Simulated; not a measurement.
All numbers below come from an electronic-structure code, DFT PBE, scalar-relativistic, plane waves, PAW. All cells share a 420 eV cutoff and Γ-centred k meshes spaced at most about 0.3 Å⁻¹ (about 0.25 or finer for metals, 2π included). No spin polarisation.

These are static total energies at zero pressure.

Problem. Order these relaxed structures of Sc₄BP₃ by energy, lowest first, with the energy over the lowest of them.
1.

```
Sc B P
1.0
     3.70353    0.00000    0.00000
     0.00000    3.70353    0.00000
     0.00000    0.00000   10.43105
Sc B P
4 1 3
Cartesian
  0.0000 0.0000 7.8924
  0.0000 0.0000 2.5387
  1.8518 1.8518 0.0000
  1.8518 1.8518 5.2155
  0.0000 0.0000 0.0000
  0.0000 0.0000 5.2155
  1.8518 1.8518 7.8491
  1.8518 1.8518 2.5819
```

2.

```
Sc B P
1.0
     5.40423    0.00000    0.00000
     0.00000    3.85553    0.00000
    -0.02876    0.00000    6.70560
Sc B P
4 1 3
Direct
  0.25740 0.00000 0.68016
  0.74260 0.00000 0.31984
  0.73028 0.50000 0.84660
  0.26972 0.50000 0.15340
  0.50000 0.00000 0.00000
  0.00000 0.00000 0.00000
  0.50000 0.50000 0.50000
  0.00000 0.50000 0.50000
```

Solution. 2 (0 meV/atom), 1 (23 meV/atom). Forms: cell 2 P2/m; cell 1 P4/mmm. Counting B or P atoms around Sc (for each partner element, those within 1.25 times its shortest distance or 1.15 times the sum of covalent radii, where it is the nearest in units of that sum or under 1.3): cell 2 has Sc 6; cell 1 has Sc 6. Both come from invented guesses.

For metals, differences of a few meV/atom aren't resolved. Cells relaxed within their symmetry can be saddle points. Some types were kept out of the candidates beforehand, so the set may lack a known form.
